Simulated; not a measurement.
# Structure optimisation: palladium, hcp

The calculation used DFT, PBEsol, plane waves (420 eV) with PAW, scalar-relativistic. (PAW data from PBE, frozen cores regenerated.)

k-point mesh 13×13×7, Fermi-Dirac smearing 0.1 eV, no spin polarisation. Cell and atoms relax.

Starting structure:

```yaml
crystal:
  lattice:
    - [2.75050, 0.00000, 0.00000]
    - [-1.37525, 2.38200, 0.00000]
    - [0.00000, 0.00000, 4.49157]
  atoms:
    - { symbol: Pd, position: [0.33333, 0.66667, 0.25000] }
    - { symbol: Pd, position: [0.66667, 0.33333, 0.75000] }
```

Q: What cell does the relaxation end in?

A: P6_3/mmc with a = 2.726 Å, c = 4.550 Å (c/a = 1.669); 14.64 Å³ per atom against 14.71 at the start (-0.5 %).

Q: How much energy does the relaxation gain?

A: 2.3 meV per atom.

Path of the relaxation (the plane waves are chosen anew near the end, which can shift the energy a little):

```
step  E − E(final) (meV/atom)  V (Å³/atom)  P (GPa)  max force (eV/Å)
   0                     2.29       14.714    -0.84             0.000
   1                     0.25       14.599     0.63             0.000
   2                     0.05       14.674    -0.40             0.000
   3                    -0.03       14.645     0.00             0.000
   4                     0.00       14.645     0.00             0.000
```

The PBEsol relaxation behind this (2 atoms in its input) took 5.2 s (wall time) on 2 threads of Arm Neoverse V2. The host was shared, and the program was a development build.
